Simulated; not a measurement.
# armchair graphene nanoribbon (N = 5, H edges): bands by functional and under strain, part 2 of 3

Aim: is the armchair graphene nanoribbon (N = 5, H edges) a metal or a semiconductor?

DFT PBE, plane waves, PAW; relaxation of a wire's period (the session's first sound run).

So far. Step 2 (Relaxing the period): The cell's length comes to 4.312 Å with spin left out.

## 3. The wire at its relaxed period

This step: DFT PBE, plane waves, PAW; channels and complex bands of a perfect wire.

At the relaxed period the Bloch states of the perfect wire are found at each energy: those that move forward count the open channels, and those that decay describe how a disturbance dies away inside the wire itself. An energy step of 0.035 eV is under the 0.039 eV that the program asks for its thermal average at 300 K.

input.yaml reads:

```yaml
crystal:
  lattice:
    - [13.772, 0.0, 0.0]
    - [0.0, 7.0, 0.0]
    - [0.0, 0.0, 4.3124685129]
  atoms:
    - { symbol: C, position: [0.322995688, 0.5, 0.007723664] }
    - { symbol: C, position: [0.500011569, 0.5, 0.999749518] }
    - { symbol: C, position: [0.67702745, 0.5, 0.007723664] }
    - { symbol: C, position: [0.322995688, 0.5, 0.325609669] }
    - { symbol: C, position: [0.500011569, 0.5, 0.333583815] }
    - { symbol: C, position: [0.67702745, 0.5, 0.325609669] }
    - { symbol: H, position: [0.25330535, 0.5, 0.444400075] }
    - { symbol: H, position: [0.746717788, 0.5, 0.444400075] }
    - { symbol: C, position: [0.410350941, 0.5, 0.500138028] }
    - { symbol: C, position: [0.589672197, 0.5, 0.500138028] }
    - { symbol: C, position: [0.410350941, 0.5, 0.833195305] }
    - { symbol: C, position: [0.589672197, 0.5, 0.833195305] }
    - { symbol: H, position: [0.25330535, 0.5, 0.888933259] }
    - { symbol: H, position: [0.746717788, 0.5, 0.888933259] }
kpoints:
  mp_grid: { grid: [1, 1, 19] }
  band_path: { path: ["Γ", Z], npoints: 50 }
scf:
  occupations: { method: fermi_dirac, width: 0.05 }
hamiltonian:
  xc: pbe
output:
  transmission:
    e_range: [-2, 2]
    de: 0.035
    kmesh: [1, 1]
    reduced_basis: true
    leads: [[0, 0]]
  dos: { e_range: [-5, 4] }
  write_potential: true
  write_density: true
  volumetric_format: npy
  elf: true
```

Launch:

```sh
$ dft run input.yaml --threads 8 --pin off --max-ram 16384MiB --backend cpu --events-out ev --progress --plain --runs-dir out
```

Numbers of over 12 decimals in the logs are rounded to 6 here.

Log:

```text
[...]
Crystal: 14 atoms, lattice volume = 415.739 Å³
Basis set: ecut = 420 eV, 8175 PW (Γ)
Bands: 36, of which v1, the nominal top of the filled ones, is band 22 counted from 1 (21 counted from 0)
Symmetry: 8 space group operations
[...]
k-points: 10 of 19
[...]
SCF iter   1: F=—  HF=-2572.598617 eV  |F-HF|=—  |Δ(HF+E_count)|=         —  Δρ=2.48e-3  dr2=8.34e-2  ethr=1.77e-3  ⟨swp⟩=8.0  Hψ=2034  notcnv=0  defer=26
[...]
SCF iter   7: F=-2572.579672 eV  HF=-2572.579672 eV  |F-HF|=3.18e-8  |Δ(HF+E_count)|=   6.30e-8  Δρ=3.85e-6  dr2=3.18e-8  ethr=2.27e-10  ⟨swp⟩=16.9  Hψ=2483  notcnv=0
SCF 1 converged in 7 iterations: F = -2572.579672 eV  dr2 = 3.18e-8
[...]
NSCF: frozen V_eff on 51 k-points
transmission: 6 of 36 steps passed
transmission: 12 of 36 steps passed
[...]
transmission: 36 of 36 steps passed
WARN: The output density's exchange-correlation potential varies sharply where the density is thin. Do not read a vacuum level from v_tot or v_xc, or from such a field of the output density. On a cell that repeats whose density bears no net charge and no dipole along the vacuum's axis use v_es (v_loc + v_h of the components); under efield.dipole_correction with no amplitude use v_es + v_field, which holds any externa [...]
Second SCF, for the conductance: iteration 1, dr2 5.140e-7 eV
Second SCF, for the conductance: iteration 2, dr2 6.737e-8 eV
Second SCF, for the conductance: iteration 3, dr2 6.945e-9 eV
transmission: 6 of 36 steps passed
transmission: 12 of 36 steps passed
[...]
transmission: 36 of 36 steps passed
SCF converged after 7 iterations
Free energy (F): -2572.579672 eV
[...]
Internal energy: -2572.578765 eV  (E = F + TS)
E sigma→0 (E₀):  -2572.579218 eV
Entropy (-TS):   -0.000907 eV (-0.065 meV/atom)
Fermi energy:    -1.355725 eV
[...]
--- Band table (eV; the first three rows and the last of 10) ---
  k-point 0: bands = [... 18 lower, -4.7278, -4.1586, -3.0350, -1.5601, -1.1513, 0.0508, 1.3191, 1.7404, ... 10 higher]
  k-point 1: bands = [... 18 lower, -4.7639, -4.1514, -3.1493, -1.8185, -0.9007, 0.1821, 1.3402, 1.7043, ... 10 higher]
  k-point 2: bands = [... 18 lower, -4.8692, -4.1315, -3.4434, -2.2151, -0.5267, 0.5277, 1.4036, 1.6022, ... 10 higher]
  k-point 9: bands = [... 18 lower, -6.3755, -5.3154, -4.8334, -3.8091, 0.5684, 2.0424, 2.5267, 3.0187, ... 10 higher]
--- Transmission ---
  basis      : 837 plane waves across, 6 finite elements along
  points     : 1, standing for a mesh of 1 x 1
  filling    : by a second SCF (3 iterations) under fermi_dirac of width 0.025852 eV on a mesh of 1 x 1 x 60, whose Fermi level is -1.355599 eV
  energies   : 115 from -2.000000 to 1.990000 eV about the Fermi level, 0.035000 eV apart; the leads are filled to 0.000000 eV, and channels, transmission and decay are at -0.005000 eV
  crystal 0  : C10H4, at the sites [0, 0], period 4.3125 Å: whole cells are its period
    offset         : up to 0.0000 Å between an atom of the period and one for which it stands
    filled         : 0.8 meV over the level at which it is neutral
    channels       : 0.000000e0 a spin
    conductance    : 5.9305e10 S/m² at 300 K; may be off by some 0.4 % by where its bands' edges are placed, 0.0 % from the distance to neutral
    slowest decay  : 0.0381 /Å at (0.0000, 0.0000)
```

The job ended after 67 s (8 threads of AMD EPYC 9R45, shared host; peak memory 1.9 GiB; 4.5 min of CPU time).

In the SCF lines HF is the Harris–Foulkes energy and dr2 the Hartree energy of the density residual, in eV; the loop may stop once dr2 is under the threshold and the program's other checks hold. Hψ counts applications of the Hamiltonian.

Numbers from this step:

* channels at the energy nearest the Fermi level, one spin: 0
* conductance of the lead as this run defines it: 7.38e-4 G₀
* slowest decay in the lead at the energy nearest the Fermi level: 0.0381 Å⁻¹
* band gap: 0.4088 eV

The open channels of the lead, one spin by energy, zero at the Fermi level:

energy (eV), open channels of the lead, one spin and a bar:
```
   -2.000       2.00 ##############################
   -1.895       2.00 ##############################
   -1.790       2.00 ##############################
   -1.685       2.00 ##############################
   -1.615       1.00 ###############
   -1.510       1.00 ###############
   -1.405       1.00 ###############
   -1.300       1.00 ###############
   -1.195       1.00 ###############
   -1.090       1.00 ###############
   -0.985       1.00 ###############
   -0.915       1.00 ###############
   -0.810       1.00 ###############
   -0.705       1.00 ###############
   -0.600       1.00 ###############
   -0.495       1.00 ###############
   -0.390       1.00 ###############
   -0.285       1.00 ###############
   -0.215       1.00 ###############
   -0.110       0.00 
   -0.005       0.00 
    0.100       0.00 
    0.205       1.00 ###############
    0.310       1.00 ###############
    0.415       1.00 ###############
    0.485       1.00 ###############
    0.590       1.00 ###############
    0.695       1.00 ###############
    0.800       1.00 ###############
    0.905       1.00 ###############
    1.010       1.00 ###############
    1.115       1.00 ###############
    1.185       1.00 ###############
    1.290       1.00 ###############
    1.395       1.00 ###############
    1.500       2.00 ##############################
    1.605       2.00 ##############################
    1.710       2.00 ##############################
    1.815       2.00 ##############################
    1.885       2.00 ##############################
```

The slowest values at each energy, most degenerate partners merged, listed up to 1.5 1/Å. Table of Im kz of the slowest decaying states by energy, zero at the Fermi level:

```
energy (eV)  decay 1 (Å⁻¹)  decay 2 (Å⁻¹)  decay 3 (Å⁻¹)  decay 4 (Å⁻¹)
     -2.000          0.398          0.407          0.437          0.520
     -1.790          0.428          0.445          0.449          0.527
     -1.615         0.0558          0.443          0.459          0.471
     -1.405          0.110          0.459          0.469          0.491
     -1.195          0.140          0.473          0.478          0.504
     -0.985          0.159          0.484          0.486          0.511
     -0.810          0.171          0.492          0.493          0.513
     -0.600          0.180          0.498          0.501          0.512
     -0.390          0.185          0.504          0.507          0.509
     -0.215          0.187          0.500          0.508          0.514
     -0.005         0.0381          0.186          0.488          0.511
      0.205          0.181          0.473          0.514          0.522
      0.415          0.173          0.455          0.516          0.525
      0.590          0.163          0.437          0.517          0.526
      0.800          0.146          0.410          0.518          0.526
      1.010          0.123          0.379          0.518          0.525
      1.185         0.0942          0.347          0.517          0.523
      1.395         0.0216          0.300          0.516          0.519
      1.605          0.238          0.514          0.515          0.548
      1.815          0.139          0.505          0.506          0.515
```

Electronic bands along the path, in eV, zero at the Fermi level:

```
  point  band 19  band 20  band 21  band 22  band 23  band 24  band 25  band 26
      Γ    -3.37    -2.80    -1.68    -0.20     0.20     1.41     2.67     3.10
halfway    -4.07    -3.29    -2.62    -1.99     1.86     2.47     3.15     3.34
      Z    -5.14    -3.91    -3.54    -2.45     1.92     3.49     3.79     4.50
```

ELF in the ca plane at fractional y = 0.500, with atoms of C and H within 0.2 Å of it. It is the smooth field of the valence electrons, not physical close to the nuclei.

Values in units of 1e-1, 24 rows by 14 columns, each cell a mean:
```
 0.0  0.0  0.0  0.0  0.0  0.0  0.0  0.0  0.0  0.0  0.0  0.0  0.0  0.0
 0.0  0.0  0.0  0.0  0.0  0.0  0.0  0.0  0.0  0.0  0.0  0.0  0.0  0.0
 0.1  0.0  0.0  0.0  0.0  0.2  0.3  0.2  0.0  0.0  0.0  0.1  0.3  0.3
 1.3  0.2  0.0  0.1  0.8  3.3  4.3  2.4  0.6  0.1  0.3  1.7  4.0  4.0
 6.0  1.5  0.2  0.7  4.5  8.7  9.4  8.0  3.3  0.4  1.8  6.9  9.3  9.2
 8.6  3.9  1.0  2.5  7.5  9.8 10.0  9.8  6.6  0.9  4.3  9.6 10.0  9.9
 7.7  5.7  5.3  5.4  7.0  9.2  9.7  9.2  5.7  0.7  3.7  8.8  9.7  9.5
 1.4  5.2  9.0  7.0  1.9  3.0  6.4  5.6  2.3  0.5  1.4  4.7  6.6  4.4
 6.2  5.4  6.1  5.6  5.7  8.1  8.9  7.0  4.9  4.5  4.7  6.2  8.6  8.7
 5.3  2.3  0.8  1.5  4.4  6.4  4.2  1.8  5.7  9.0  7.3  2.4  3.0  6.1
 6.8  4.3  3.4  3.8  6.0  8.3  8.0  5.7  5.6  6.6  6.0  5.4  7.4  8.5
 2.5  5.8  8.7  7.2  3.0  3.9  6.6  5.7  2.6  1.1  1.8  4.8  6.8  5.0
 4.7  5.8  7.5  6.5  4.6  6.4  8.0  6.6  3.7  2.5  3.1  5.7  7.9  7.2
 6.0  2.9  1.5  2.2  5.1  7.3  5.9  3.5  5.8  8.3  7.0  3.7  5.0  7.2
 6.2  3.3  2.0  2.6  5.3  7.5  6.2  3.7  5.8  8.2  6.9  3.9  5.3  7.4
 4.0  5.5  8.0  6.6  4.0  6.0  8.0  6.6  3.7  2.3  3.0  5.7  7.9  7.0
 3.2  5.5  8.4  6.8  3.3  5.0  7.4  6.6  3.0  0.4  1.8  5.8  7.5  6.0
 8.6  5.3  3.3  4.3  7.7  9.7  9.9  9.7  6.7  0.9  4.4  9.5  9.9  9.9
 8.2  3.1  0.5  1.7  6.9  9.7  9.9  9.6  5.7  0.7  3.6  9.1  9.9  9.9
 4.2  0.8  0.1  0.4  2.9  7.2  8.4  6.2  2.0  0.3  1.1  5.0  8.1  8.0
 0.5  0.1  0.0  0.0  0.3  1.5  2.2  1.0  0.2  0.1  0.1  0.7  2.0  1.9
 0.0  0.0  0.0  0.0  0.0  0.1  0.1  0.1  0.0  0.0  0.0  0.0  0.1  0.1
 0.0  0.0  0.0  0.0  0.0  0.0  0.0  0.0  0.0  0.0  0.0  0.0  0.0  0.0
 0.0  0.0  0.0  0.0  0.0  0.0  0.0  0.0  0.0  0.0  0.0  0.0  0.0  0.0
```
Columns run along c (4.3 Å), rows up along a (13.8 Å). Atoms in or near the plane, at fractional coordinates: C at (0.01, 0.32), C at (0.00, 0.50), C at (0.01, 0.68), C at (0.33, 0.32), C at (0.33, 0.50), C at (0.33, 0.68), H at (0.44, 0.25), H at (0.44, 0.75), C at (0.50, 0.41), C at (0.50, 0.59), C at (0.83, 0.41), C at (0.83, 0.59), H at (0.89, 0.25), H at (0.89, 0.75).

Valence density in the ca plane at fractional y = 0.500, with atoms of C and H within 0.2 Å of it. It is the smooth field of the valence electrons, not physical close to the nuclei.

Ten even steps from '0' (0.0 e/Å³) to '9' (2.0 e/Å³), each cell a mean:
```
00000000000000
00000000000000
00000000000000
00000000000000
00000000000000
10001352000144
64345883100279
99999973100259
75456996323589
31113699988997
53224797545798
98788983111369
86567984212479
42113798777898
42123798767898
87778984212379
88888973100259
42224784100278
10000121000122
00000000000000
00000000000000
00000000000000
00000000000000
00000000000000
```
Columns run along c (4.3 Å), rows up along a (13.8 Å). Atoms in or near the plane, at fractional coordinates: C at (0.01, 0.32), C at (0.00, 0.50), C at (0.01, 0.68), C at (0.33, 0.32), C at (0.33, 0.50), C at (0.33, 0.68), H at (0.44, 0.25), H at (0.44, 0.75), C at (0.50, 0.41), C at (0.50, 0.59), C at (0.83, 0.41), C at (0.83, 0.59), H at (0.89, 0.25), H at (0.89, 0.75).

Electrostatic potential energy in the ca plane at fractional y = 0.500, with atoms of C and H within 0.2 Å of it. With pseudopotentials it is smooth inside the atoms' cores, unlike the true potential.

Ten even steps from '0' (-73 eV) to '9' (2 eV), each cell a mean:
```
99999999999999
99999999999999
99999999999999
99999999999999
99999999999999
99999757999856
67876558999865
02630048999961
56875566788765
89998510264004
78987644686446
03741148999862
35763357899864
89998621475225
88998631475225
24752258999863
13641258999962
88998647999845
99999878999978
99999999999999
99999999999999
99999999999999
99999999999999
99999999999999
```
Columns run along c (4.3 Å; values clipped at the 3rd and 97th percentile), rows up along a (13.8 Å). Atoms in or near the plane, at fractional coordinates: C at (0.01, 0.32), C at (0.00, 0.50), C at (0.01, 0.68), C at (0.33, 0.32), C at (0.33, 0.50), C at (0.33, 0.68), H at (0.44, 0.25), H at (0.44, 0.75), C at (0.50, 0.41), C at (0.50, 0.59), C at (0.83, 0.41), C at (0.83, 0.59), H at (0.89, 0.25), H at (0.89, 0.75).

By hand: the program gives 5.9305 × 10^10 S/m² over the cell's cross-section of 96.40 Å² = 9.640 × 10^-19 m², so one cell conducts 5.717 × 10^-8 S. Divided by G0 = 2e²/h = 7.748 × 10^-5 S this is 7.4e-4 G0, a resistance of 17491 kΩ.

At the computed energy nearest the Fermi level there are 0 channels a spin, and the thermal average gives 7.4e-4 G₀; the gap is 0.41 eV.

## 4. Another level of theory, level LDA, cutoff 420 eV

This step: DFT LDA, plane waves, PAW; bands of a perfect wire at the PBE geometry.

The atoms stay at the PBE geometry and the functional changes. At fixed atoms LDA and the gradient-corrected functionals usually give like bands; this run checks that. Against the first PBE run of this kind, the mesh along the wire has 14 points against 19.

input.yaml: that of step 3 with these lines changed.

```diff
@@ -21,3 +21,3 @@
 kpoints:
-  mp_grid: { grid: [1, 1, 19] }
+  mp_grid: { grid: [1, 1, 14] }
   band_path: { path: ["Γ", Z], npoints: 50 }
@@ -26,14 +26,2 @@
 hamiltonian:
-  xc: pbe
-output:
-  transmission:
-    e_range: [-2, 2]
-    de: 0.035
-    kmesh: [1, 1]
-    reduced_basis: true
-    leads: [[0, 0]]
-  dos: { e_range: [-5, 4] }
-  write_potential: true
-  write_density: true
-  volumetric_format: npy
-  elf: true
+  xc: lda
```

Log:

```text
[...]
Crystal: 14 atoms, lattice volume = 415.739 Å³
Basis set: ecut = 420 eV, 8175 PW (Γ)
Bands: 36, of which v1, the nominal top of the filled ones, is band 22 counted from 1 (21 counted from 0)
Symmetry: 8 space group operations
[...]
k-points: 8 of 14
[...]
SCF iter   1: F=—  HF=-2491.082901 eV  |F-HF|=—  |Δ(HF+E_count)|=         —  Δρ=4.48e-3  dr2=1.23e-1  ethr=1.77e-3  ⟨swp⟩=7.5  Hψ=1577  notcnv=0  defer=26
[...]
SCF iter   7: F=-2491.055273 eV  HF=-2491.055273 eV  |F-HF|=3.26e-8  |Δ(HF+E_count)|=   6.74e-7  Δρ=3.50e-6  dr2=4.28e-8  ethr=2.27e-10  ⟨swp⟩=17.0  Hψ=2029  notcnv=0
SCF 1 converged in 7 iterations: F = -2491.055273 eV  dr2 = 4.28e-8
[...]
SCF converged after 7 iterations
Free energy (F): -2491.055273 eV
[...]
Internal energy: -2491.054078 eV  (E = F + TS)
E sigma→0 (E₀):  -2491.054676 eV
Entropy (-TS):   -0.001195 eV (-0.085 meV/atom)
Fermi energy:    -1.599765 eV
[...]
--- Band table (eV; the first three rows and the last of 8) ---
  k-point 0: bands = [... 18 lower, -4.8787, -4.4054, -3.2712, -1.8046, -1.3949, -0.2170, 1.3006, 1.4815, ... 10 higher]
  k-point 1: bands = [... 18 lower, -4.9460, -4.3918, -3.4769, -2.1981, -1.0173, 0.0199, 1.3392, 1.4135, ... 10 higher]
  k-point 2: bands = [... 18 lower, -5.1368, -4.3602, -3.9549, -2.7496, -0.5097, 0.5944, 1.2308, 1.4558, ... 10 higher]
  k-point 7: bands = [... 18 lower, -6.6695, -5.5077, -5.1402, -4.0412, 0.2640, 1.8590, 2.1437, 3.0999, ... 10 higher]
```

Wall time 2.5 s (8 threads); peak memory 1.1 GiB.

Numbers from this step:

```yaml
energy_at_zero_smearing: -2491.0547 eV
band_gap: 0.4097 eV
```

Electronic bands along the path, in eV, zero at the Fermi level:

```
  point  band 19  band 20  band 21  band 22  band 23  band 24  band 25  band 26
      Γ    -3.28    -2.81    -1.67    -0.20     0.20     1.38     2.90     3.08
halfway    -3.99    -3.29    -2.62    -1.98     1.84     2.44     3.32     3.38
      Z    -5.07    -3.91    -3.54    -2.44     1.86     3.46     3.74     4.70
```

The gap is 0.410 eV, against 0.409 eV under PBE at the relaxed period.

## 5. Levels at the same atoms, level PBEsol, cutoff 420 eV

This step: DFT PBEsol, plane waves, PAW; bands of a perfect wire at the PBE geometry.

The atoms stay at the PBE geometry and the functional changes. At fixed atoms LDA and the gradient-corrected functionals usually give like bands; this run checks that. Against the first PBE run of this kind, the mesh along the wire has 14 points against 19.

input.yaml: that of step 4 with these lines changed.

```diff
@@ -26,2 +26,2 @@
 hamiltonian:
-  xc: lda
+  xc: pbesol
```

Log:

```text
[...]
Crystal: 14 atoms, lattice volume = 415.739 Å³
Basis set: ecut = 420 eV, 8175 PW (Γ)
Bands: 36, of which v1, the nominal top of the filled ones, is band 22 counted from 1 (21 counted from 0)
Symmetry: 8 space group operations
[...]
k-points: 8 of 14
[...]
--- Band table (eV; the first three rows and the last of 8) ---
  k-point 0: bands = [... 18 lower, -4.6988, -4.2069, -3.0771, -1.6005, -1.1926, -0.0013, 1.3831, 1.7021, ... 10 higher]
  k-point 1: bands = [... 18 lower, -4.7660, -4.1935, -3.2824, -1.9979, -0.8102, 0.2358, 1.4220, 1.6354, ... 10 higher]
  k-point 2: bands = [... 18 lower, -4.9566, -4.1630, -3.7597, -2.5522, -0.2968, 0.8119, 1.4559, 1.5391, ... 10 higher]
  k-point 7: bands = [... 18 lower, -6.4968, -5.3162, -4.9453, -3.8488, 0.5029, 2.0890, 2.3949, 3.2089, ... 10 higher]
[key lines of the parts left out:]
SCF converged after 7 iterations
Free energy (F): -2528.869198 eV
Fermi energy:    -1.396579 eV
```

Elapsed: 2.4 s, on 8 threads; peak memory 1.1 GiB; 11 s of CPU time.

The electronic bands at the labelled points (eV, zero at the Fermi level):

```
  point  band 19  band 20  band 21  band 22  band 23  band 24  band 25  band 26
      Γ    -3.30    -2.81    -1.68    -0.20     0.20     1.40     2.78     3.10
halfway    -4.01    -3.30    -2.63    -1.99     1.86     2.47     3.26     3.34
      Z    -5.10    -3.92    -3.55    -2.45     1.90     3.49     3.79     4.61
```

The gap is 0.408 eV, against 0.409 eV under PBE at the relaxed period.

## 6. Another level of theory, level r2SCAN, cutoff 500 eV

This step: DFT r2SCAN, plane waves, PAW; bands of a perfect wire at the PBE geometry.

The atoms stay at the PBE geometry and the functional changes. r2SCAN also reads the kinetic-energy density; it often gives larger moments and wider gaps than PBE, at a higher cost. Against the first PBE run of this kind, the cutoff is 500 eV against 420 and the mesh along the wire has 14 points against 19.

input.yaml: that of step 5 with these lines changed.

```diff
@@ -26,2 +26,2 @@
 hamiltonian:
-  xc: pbesol
+  xc: r2scan
```

Log:

```text
[...]
Crystal: 14 atoms, lattice volume = 415.739 Å³
Basis set: ecut = 500 eV, 10517 PW (Γ), exchange–correlation on 432×216×128 points (64 copies of the dense FFT grid, shifted against one another)
Bands: 36, of which v1, the nominal top of the filled ones, is band 22 counted from 1 (21 counted from 0)
Symmetry: 8 space group operations
[...]
k-points: 8 of 14
[...]
--- Band table (eV; the first three rows and the last of 8) ---
  k-point 0: bands = [... 18 lower, -4.9929, -4.3517, -3.1548, -1.5830, -1.1481, 0.1404, 1.8156, 1.9386, ... 10 higher]
  k-point 1: bands = [... 18 lower, -5.0620, -4.3383, -3.3699, -2.0076, -0.7376, 0.3907, 1.8552, 1.8696, ... 10 higher]
  k-point 2: bands = [... 18 lower, -5.2580, -4.3077, -3.8709, -2.5973, -0.1853, 1.0016, 1.6843, 1.9744, ... 10 higher]
  k-point 7: bands = [... 18 lower, -6.8170, -5.5279, -5.1217, -3.9863, 0.6962, 2.3755, 2.7083, 3.6883, ... 10 higher]
[key lines of the parts left out:]
SCF converged after 8 iterations
Free energy (F): -2579.831161 eV
Fermi energy:    -1.365570 eV
```

Elapsed: 4.8 s, on 8 threads; peak memory 1.8 GiB; 25 s of CPU time.

The gap is 0.435 eV, against 0.409 eV under PBE at the relaxed period.

(Continued in part 3 of 3.)

[Logs are printed without paths, hosts, clocks, repeated set-up lines and the standing remarks that a program may print on its own settings, such as how far it seeks lower states.]

[Hosts, paths, dates, database ids (printed as entryN), source tags and the programs' standing remarks are cut or masked in the printed files.]
